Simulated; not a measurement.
# ThRu2 (MgCu2 type): zero-pressure volume and bulk modulus with revPBE + D3(BJ)

One table from this session's results is given with a row withheld; the runs are named, their logs left out.

Computed with an electronic-structure code (DFT revPBE + D3(BJ), scalar-relativistic, plane waves, PAW, unless a step's input says otherwise).

8 further runs of the same task are left out: 8 set aside as unsound or not needed.

## The system as given

The structure is cubic, space group Fd-3m (No. 227). Conventional cell: a = 7.652 Å, b = 7.652 Å, c = 7.652 Å, α = 90.00°, β = 90.00°, γ = 90.00°. Th (site symmetry -43m) is surrounded by 12 Ru at 3.17 Å and 4 Th at 3.31 Å. Around Ru (site symmetry -3m) lie 6 Ru at 2.71 Å.

Coordinates:

```cif
data_structure
_symmetry_space_group_name_H-M 'P 1'
_symmetry_Int_Tables_number 1
_cell_length_a 5.4108
_cell_length_b 5.4108
_cell_length_c 5.4108
_cell_angle_alpha 60.000
_cell_angle_beta 60.000
_cell_angle_gamma 60.000
_cell_volume 112.01
loop_
_atom_site_label
_atom_site_type_symbol
_atom_site_fract_x
_atom_site_fract_y
_atom_site_fract_z
_atom_site_occupancy
Th1 Th 0.75000 0.75000 0.75000 1
Th2 Th 0.50000 0.50000 0.50000 1
Ru1 Ru 0.12500 0.12500 0.12500 1
Ru2 Ru 0.62500 0.12500 0.12500 1
Ru3 Ru 0.12500 0.62500 0.12500 1
Ru4 Ru 0.12500 0.12500 0.62500 1
```

At PBE, an earlier run found 1.00 GPa for this cell of 18.669 Å³/atom (6×6×6 mesh), a metal on this mesh.

The first run:

The input, input.yaml:

```yaml
crystal:
  lattice:
    - [0.0, 3.8260012757, 3.8260012757]
    - [3.8260012757, 0.0, 3.8260012757]
    - [3.8260012757, 3.8260012757, 0.0]
  atoms:
    - { symbol: Th, position: [0.75, 0.75, 0.75] }
    - { symbol: Th, position: [0.5, 0.5, 0.5] }
    - { symbol: Ru, position: [0.125, 0.125, 0.125] }
    - { symbol: Ru, position: [0.625, 0.125, 0.125] }
    - { symbol: Ru, position: [0.125, 0.625, 0.125] }
    - { symbol: Ru, position: [0.125, 0.125, 0.625] }
basis:
  ecutwfc: 420
  ecutrho_ratio: 4
kpoints:
  mp_grid: { grid: [6, 6, 6] }
hamiltonian:
  xc: revpbe
  dispersion: d3bj
scf:
  occupations: { method: gaussian, width: 0.05 }
output:
  forces: true
  stress: true
  eigenvalues: true
```

Launch:

```sh
dft run input.yaml --threads 8 --pin off --max-ram 12288MiB --backend cpu --events-out ev --progress --plain --runs-dir out
```

Steps of the session up to this table: At the given cell; Stepping to 17.859 Å³/atom; Stepping to 17.982 Å³/atom; Volume × 1.02 of the new zero; Volume × 1.04 of the new zero; Volume × 1.06 of the new zero; Volume × 1.08 of the new zero.

One table of the session follows, with a row left open; its other results are not shown here.

It belongs to the step «Energy and pressure against volume». 

```
volume (Å³/atom)  energy (meV/atom)  pressure (GPa)
          17.982               0.00            0.00
          18.341               4.10           -3.57
          18.701              15.80           -6.78
          19.061                  ?               ?
          19.420              59.01          -12.26
```

Estimate the missing values for volume (Å³/atom) = 19.061.

Worked estimate for «energy (meV/atom)». A straight line through the neighbours (18.701, 15.80) and (19.420, 59.01) gives 15.80 + (59.01 − 15.80) × (19.061 − 18.701) / (19.420 − 18.701) = 37.44; a parabola fitted to 3 rows on both sides gives 34.13.

As computed: energy (meV/atom): 34.33; pressure (GPa): -9.67. In «energy (meV/atom)» the line misses by +3.11 and the parabola by -0.20.

Timing: 8 of the runs behind this (inputs of 6 atoms) took 0.98 to 1.4 s of wall time each (median 1 s), on 8 threads of Arm Neoverse V2. For example: PBE single point, 1.4 s. The hosts were shared with other jobs. The program was a development build.
